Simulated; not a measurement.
Trial structures of ScAl3N4: starts and ends

Method: DFT PBE, scalar-relativistic, plane waves, PAW. Settings: cutoff 420 eV, Γ-centred meshes spaced at most about 0.3 Å⁻¹ (2π included), Gaussian smearing. No spin polarisation in the final relaxations.

Each guess was relaxed in cell and atoms at zero pressure, within the symmetry of its start. These are static total energies at zero pressure. Coordination counts N atoms around Al and Sc (those within 1.25 times the shortest such distance or 1.15 times the sum of covalent radii). For orderings, «n of Z unlike» gives the unlike atoms among the Z nearest shared sites at the start, averaged over those sites.

| guess | made from | start group | V start (Å³/atom) | end group | V end (Å³/atom) | coordination at the end | gap on mesh (eV) | E over the lowest end (meV/atom) |
| --- | --- | --- | --- | --- | --- | --- | --- | --- |
| 1 | Sc/Al on rock salt sites, 6.0 of 12 unlike | I4/mmm | 13.3 | I4/mmm | 9.3 | Sc 6, Al 6 | 1.96 | 94 |
| 2 | Sc/Al on zinc blende sites, 6.0 of 12 unlike | P-43m | 13.3 | P-43m | 11.6 | Sc 4, Al 4 | 3.26 | 19 |
| 3 | Sc/Al on rock salt sites, 6.0 of 12 unlike | Pm-3m | 13.3 | ? | ? | ? | ? | ? |
| 4 | Sc/Al on zinc blende sites, 4.0 of 12 unlike | P-4m2 | 13.3 | P-4m2 | 11.6 | Sc 4, Al 4 | 2.62 | 0 |
| 5 | Sc/Al on rock salt sites, 4.0 of 12 unlike | P4/mmm | 13.3 | P4/mmm | 9.3 | Sc 6, Al 6 | 0.74 | 78 |

Guess 3 as it starts:

```cif
data_structure
_symmetry_space_group_name_H-M 'Pm-3m'
_symmetry_Int_Tables_number 221
_cell_length_a 4.7393
_cell_length_b 4.7393
_cell_length_c 4.7393
_cell_angle_alpha 90.000
_cell_angle_beta 90.000
_cell_angle_gamma 90.000
_cell_volume 106.45
loop_
_atom_site_label
_atom_site_type_symbol
_atom_site_symmetry_multiplicity
_atom_site_Wyckoff_symbol
_atom_site_fract_x
_atom_site_fract_y
_atom_site_fract_z
_atom_site_occupancy
Sc1 Sc 1 a 0.00000 0.00000 0.00000 1
Al1 Al 3 c 0.50000 0.00000 0.50000 1
N1 N 3 d 0.00000 0.50000 0.00000 1
N2 N 1 b 0.50000 0.50000 0.50000 1
```

Question: Fill in the missing row: what does this guess relax into, and where does it rank?

Answer: It ends in Sc and Al ordered on rock salt sites, space group Pm-3m (No. 221), with a = 4.216 Å, 9.4 Å³/atom and a gap of 2.11 eV. It lies 134 meV/atom over the lowest end, above guess 1 and so the highest of the set. Counting N atoms around Al and Sc, this end has Sc 6, Al 6 and the lowest (guess 4) has Sc 4, Al 4.

```cif
data_structure
_symmetry_space_group_name_H-M 'P 1'
_symmetry_Int_Tables_number 1
_cell_length_a 4.2160
_cell_length_b 4.2160
_cell_length_c 4.2160
_cell_angle_alpha 90.000
_cell_angle_beta 90.000
_cell_angle_gamma 90.000
_cell_volume 74.94
loop_
_atom_site_label
_atom_site_type_symbol
_atom_site_fract_x
_atom_site_fract_y
_atom_site_fract_z
_atom_site_occupancy
Sc1 Sc 0.00000 0.00000 0.00000 1
Al1 Al 0.50000 0.00000 0.50000 1
Al2 Al 0.50000 0.50000 0.00000 1
Al3 Al 0.00000 0.50000 0.50000 1
N1 N 0.00000 0.50000 0.00000 1
N2 N 0.50000 0.50000 0.50000 1
N3 N 0.00000 0.00000 0.50000 1
N4 N 0.50000 0.00000 0.00000 1
```

The zero of energy is the elements' standard structures at the same level (N₂ as a molecule); no fitted shifts are applied.

Question: Is the lowest end bound against the elements?

Answer: Yes: its formation energy is −1.347 eV/atom. It lies below the elements, which doesn't yet make it stable against other compounds or structures.

Kohn–Sham gaps at this level usually fall short of measured ones. Cells relaxed within their symmetry can be saddle points. A lower structure may well exist outside this small set. Some candidate types were left out of the draw beforehand, so a known form may be missing.

Time and hardware: 5 of the runs behind this (PBE cell relaxation; inputs of 8 atoms) took 3.6 to 17 s of wall time each (median 16 s), on one thread of Intel Xeon 6975P-C (Granite Rapids). Launch command: `dft run input.yaml --threads 1 --pin off --max-ram 2560MiB --backend cpu --events-out ev --progress --plain --runs-dir out`. The hosts were shared with other jobs. The program was a development build.
